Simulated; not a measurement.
**PtSe in the zincblende structure**

Level of theory: DFT, PBE, scalar-relativistic, collinear spin; plane waves to 420 eV with PAW datasets, Γ-centred 10×10×10 mesh, 0.05 eV Gaussian smearing. The datasets are the program's generated set soft_2.

```yaml
crystal:
  lattice:
    - [0.00000, 2.84827, 2.84827]
    - [2.84827, 0.00000, 2.84827]
    - [2.84827, 2.84827, 0.00000]
  atoms:
    - { symbol: Pt, position: [0.00000, 0.00000, 0.00000] }
    - { symbol: Se, position: [0.25000, 0.25000, 0.25000] }
```

The start was a prototype's sites filled with these elements, not a measured cell.

The geometry is fixed. Moments are started on Pt in several ways. q is the propagation vector of an order in a doubled cell, in units of this cell's reciprocal vectors; doubled cells take an equivalent mesh or are counted from a ferromagnetic run in the same cell, unless said otherwise. Energies count from the first row, the state in which the cell was relaxed.

The starts:
- parallel, continued from the relaxation
- no spin polarisation
- antiparallel, q = (0, 0, 1/2)
- antiparallel, q = (0, 1/2, 1/2)
- small parallel moments

Question: Which start ends lowest, and how far above it lies the solution without spin polarisation?

Answer: No start ends more than 0.5 meV/atom under the solution without spin polarisation, so no stable magnetic order is resolved.

| start | largest typed moment (μB) | ΔE (meV/atom) | gap on the mesh (eV) | P (GPa) | final spin moments (μB) |
| --- | --- | --- | --- | --- | --- |
| parallel, continued from the relaxation | 0.05 | 0.0 | metal | 0.0 | none |
| no spin polarisation | 0.00 | 0.0 | metal | 0.0 | none |
| antiparallel, q = (0, 0, 1/2) | 2.00 | 0.0 | metal | 0.0 | none |
| antiparallel, q = (0, 1/2, 1/2) | 2.00 | 0.0 | metal | 0.0 | none |
| small parallel moments | 0.50 | 0.0 | metal | 0.0 | none |

The moments vanished in all starts.

The cell was relaxed in the state without moments.

Only orders that fit these small cells were tried.

Scalar-relativistic only: spin–orbit splittings of the heavy atoms' levels are missing.

Timing: 6 of the runs behind this (inputs of 2 to 4 atoms) took 1.7 to 38 s of wall time each (median 16 s), on 2 threads of Arm Neoverse V2. Launch command: `dft run input.yaml --threads 2 --pin off --max-ram 2662MiB --backend cpu --events-out ev --progress --plain --runs-dir out`. The hosts were shared with other jobs. The program was a development build.
